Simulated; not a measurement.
## LaAgSO: S vacancy

All numbers are calculated (PBE, collinear spin, no spin-orbit coupling; PAW set soft_2, 420 eV, k-mesh 2×2×2 shifted by half a step), not measured.

The relaxed host crystal (Kohn–Sham gap 1.33 eV):

```xyz
8
Lattice="4.0901 0.0000 0.0000 0.0000 4.0901 0.0000 0.0000 0.0000 9.1001" Properties=species:S:1:pos:R:3 pbc="T T T"
La    2.0451    0.0000    1.2305
La    0.0000    2.0451    7.8696
Ag    0.0000    0.0000    4.5501
Ag    2.0451    2.0451    4.5501
O     0.0000    0.0000    0.0000
O     2.0451    2.0451    0.0000
S     2.0451    0.0000    6.3005
S     0.0000    2.0451    2.7997
```

Supercell of 32 atoms, rows of the matrix [[0,2,0],[2,0,0],[0,0,-1]] times the cell vectors; S vacancy at (0.500, 0.000, 0.692) in fractions of the cell above. Atoms are relaxed at the host's cell. The cell loses 1 of its 8 S, so this is a heavily defective crystal.

Q: How does the lattice relax around the defect, and where do the electrons go?

A: Distances from the empty S site (Å), by shell of the perfect crystal:

```csv
shell,perfect crystal,"relaxed, charge 0"
4 Ag,2.69,2.48
4 La,3.29,3.34
4 O,3.47,3.41
```

```json
{"charge": "0", "moment of the cell (μB)": "0.00", "gap of the cell on the mesh (eV)": "1.92", "carriers": "none in the bands"}
```

On this mesh the host's own supercell has a gap of 2.22 eV.

Formation energy of the neutral defect: 1.79 eV, taking atoms from and to the elements' standard states (no corrections for gases), so it belongs to those chemical potentials alone.

Caveats: a moment set at the start was lost; semilocal functionals make gaps too small, which shifts levels too; small supercell, so energies and levels can be off by tenths of an eV; the atoms kept the symmetry of the start, so a distorted state could lie lower.

Run times: 5 of the runs behind this (inputs of 8 to 32 atoms) needed 2.3 to 55 s of wall time each (median 12 s), on 8 threads of Arm Neoverse V1. Among them: PBE single point (32 atoms), 2.3 s; PBE cell relaxation (2 runs, 8 atoms), 12 to 14 s each; PBE relaxation (31 atoms), 55 s. Launch command: `dft run input.yaml --threads 8 --pin off --max-ram 14336MiB --backend cpu --events-out ev --progress --plain --runs-dir out`. Each time covers all that its run computed. The machines were shared, so the times are rough. The program was a development build.
